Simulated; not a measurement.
This guess for CrSi8Mo3 is about to be relaxed.

```cif
data_structure
_symmetry_space_group_name_H-M 'P 1'
_symmetry_Int_Tables_number 1
_cell_length_a 3.3650
_cell_length_b 3.3650
_cell_length_c 16.5329
_cell_angle_alpha 90.000
_cell_angle_beta 90.000
_cell_angle_gamma 90.000
_cell_volume 187.21
loop_
_atom_site_label
_atom_site_type_symbol
_atom_site_fract_x
_atom_site_fract_y
_atom_site_fract_z
_atom_site_occupancy
Cr1 Cr 0.50000 0.50000 0.00000 1
Si1 Si 0.00000 0.00000 0.41650 1
Si2 Si 0.50000 0.50000 0.66650 1
Si3 Si 0.00000 0.00000 0.91650 1
Si4 Si 0.50000 0.50000 0.16650 1
Si5 Si 0.00000 0.00000 0.58350 1
Si6 Si 0.50000 0.50000 0.83350 1
Si7 Si 0.00000 0.00000 0.08350 1
Si8 Si 0.50000 0.50000 0.33350 1
Mo1 Mo 0.00000 0.00000 0.25000 1
Mo2 Mo 0.50000 0.50000 0.50000 1
Mo3 Mo 0.00000 0.00000 0.75000 1
```

Level of theory: DFT PBE, scalar-relativistic, plane waves, PAW. Cutoff 420 eV, Gaussian smearing, Γ-centred meshes. Cell and atoms relax first on a coarse mesh and then on a finer one. In between, the cell is made exact in the group found at 0.06 Å. In metals the finer mesh still leaves noise of several meV/atom or more. The steps can't lower the symmetry of their start. Collinear spin, starting moments Cr 3.0 μB; they died out on the coarse mesh, so the last step has no spin.

A guess keeps its type if space group and coordination stay and the shape of the cell changes little (axis ratios within about 15 %, angles within 6°); the volume may change.

**Question.** Will the relaxed cell still be of the starting type?

**Answer.** It keeps its type. The symmetry stays P4/mmm (No. 123). The volume per atom shrinks by 15.4 %, from 15.6 to 13.2 Å³. The shortest distance goes from 2.75 Å (Si–Si) to 2.43 Å (Si–Si). The ratio c/a of the conventional cell changes by a factor of 0.99. Counting neighbours within 15 % of an atom's shortest distance, the start has Cr 10, Mo 10, Si 10 and the end Cr 10, Mo 10, Si 10.

Energies over the elements count from the elements' standard structures at the same level, with no fitted energy shifts.

**Question.** At what energy does it end?

**Answer.** −0.45 eV/atom. Whether it is stable depends on the other phases of the system, which aren't compared here.

The last run used a 12×12×4 mesh (in the run's order of axes) for its 12-atom cell and Gaussian smearing of 0.10 eV. Trial moments died out on the coarse mesh, so the last step has no spin; another magnetic start might hold. A later test with randomly moved atoms came back to the same energy, though modes that don't fit the test's cell weren't probed.

Wall time of the runs with 12 atoms in the input, where recorded: PBE single point, 17 s; PBE cell relaxation (2 runs), 47 to 62 s each. They ran on 4 threads of Arm Neoverse V1. Launch command: `dft run input.yaml --threads 4 --pin off --max-ram 8192MiB --backend cpu --events-out ev --progress --plain --runs-dir out`. Each time covers all that its run computed. The hosts were shared with other jobs. The program was a development build.
